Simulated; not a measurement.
**YbSi2 (AlB2 type): equation of state**

The task here is to estimate one member of a computed series from the others.

Computed with an electronic-structure code (DFT PBE, scalar-relativistic, plane waves, PAW, unless a step's input says otherwise).

3 further runs of the same task are left out: 1 for a known fault of the program, 2 that didn't finish. Runs told in other sessions of the task aren't counted.

## The starting structure

The structure is hexagonal, space group P6/mmm (No. 191). Conventional cell: a = 4.045 Å, b = 4.045 Å, c = 3.936 Å, α = 90.00°, β = 90.00°, γ = 120.00°. Around Yb (site symmetry 6/mmm) lie 12 Si at 3.05 Å. Around Si (site symmetry -6m2) lie 3 Si at 2.34 Å and 6 Yb at 3.05 Å.

Coordinates:

```cif
data_structure
_symmetry_space_group_name_H-M 'P 1'
_symmetry_Int_Tables_number 1
_cell_length_a 4.0452
_cell_length_b 4.0452
_cell_length_c 3.9359
_cell_angle_alpha 90.000
_cell_angle_beta 90.000
_cell_angle_gamma 120.000
_cell_volume 55.78
loop_
_atom_site_label
_atom_site_type_symbol
_atom_site_fract_x
_atom_site_fract_y
_atom_site_fract_z
_atom_site_occupancy
Yb1 Yb 0.00000 0.00000 0.00000 1
Si1 Si 0.33333 0.66667 0.50000 1
Si2 Si 0.66667 0.33333 0.50000 1
```

This cell comes from an earlier session at PBE: 18.593 Å³/atom at 0.00 GPa, on a 10×10×8 mesh.

Volume factors to run: 0.980, 1.020, 0.960, 1.040, 1.070, 1.100, 0.945.

Set-up of the first run:

input.yaml reads:

```yaml
crystal:
  lattice:
    - [4.0180646572, 0.0, 0.0]
    - [-2.0090323286, 3.4797460672, 0.0]
    - [0.0, 0.0, 3.909496693]
  atoms:
    - { symbol: Yb, position: [0.0, 0.0, 0.0] }
    - { symbol: Si, position: [0.3333333333, 0.6666666667, 0.5] }
    - { symbol: Si, position: [0.6666666667, 0.3333333333, 0.5] }
basis:
  ecutwfc: 420
  ecutrho_ratio: 4
kpoints:
  mp_grid: { grid: [10, 10, 8] }
hamiltonian:
  xc: pbe
scf:
  occupations: { method: gaussian, width: 0.05 }
output:
  forces: true
  stress: true
  eigenvalues: true
relax:
  f_tol: 0.01
  max_steps: 40
  cell: { stress_tol: 0.1, fix: [volume] }
```

The run is started by

```sh
dft run input.yaml --threads 2 --pin off --max-ram 2662MiB --backend cpu --events-out ev --progress --plain --runs-dir out
```

Among the steps run: Volume × 0.980; At 1.020 of the relaxed volume; At 0.960 of the relaxed volume; At 1.040 of the relaxed volume; Volume × 1.070; Scaling the volume by 1.100; Scaling the volume by 0.945.

One table of the session follows, with a row left open; its other results are not shown here.

It belongs to the step «The fit». 

| volume (Å³/atom) | energy (meV/atom) | pressure (GPa) |
| --- | --- | --- |
| 17.570 | 13.29 | 4.28 |
| 17.849 | 6.84 | 3.03 |
| 18.221 | 1.62 | 1.45 |
| 18.593 | 0.00 | 0.00 |
| 18.964 | 1.50 | -1.24 |
| 19.336 | 5.67 | -2.33 |
| 19.894 | ? | ? |
| 20.452 | 31.57 | -4.93 |

Estimate the missing values for volume (Å³/atom) = 19.894.

Worked estimate for «energy (meV/atom)». A straight line through the neighbours (19.336, 5.67) and (20.452, 31.57) gives 5.67 + (31.57 − 5.67) × (19.894 − 19.336) / (20.452 − 19.336) = 18.62; a parabola fitted to 3 rows on both sides gives 16.11.

As computed: energy (meV/atom): 16.45; pressure (GPa): -3.76. In «energy (meV/atom)» the line misses by +2.17 and the parabola by -0.34.

Wall-clock times with 3 atoms in the input, where recorded: PBE fixed-volume relaxation (7 runs), 7 to 11 s each; PBE single point, 16 s. They ran on 2 threads of Arm Neoverse V2. The times give a sense of scale, and aren't a controlled comparison. The hosts were shared, so the times are rough. The program was a development build.
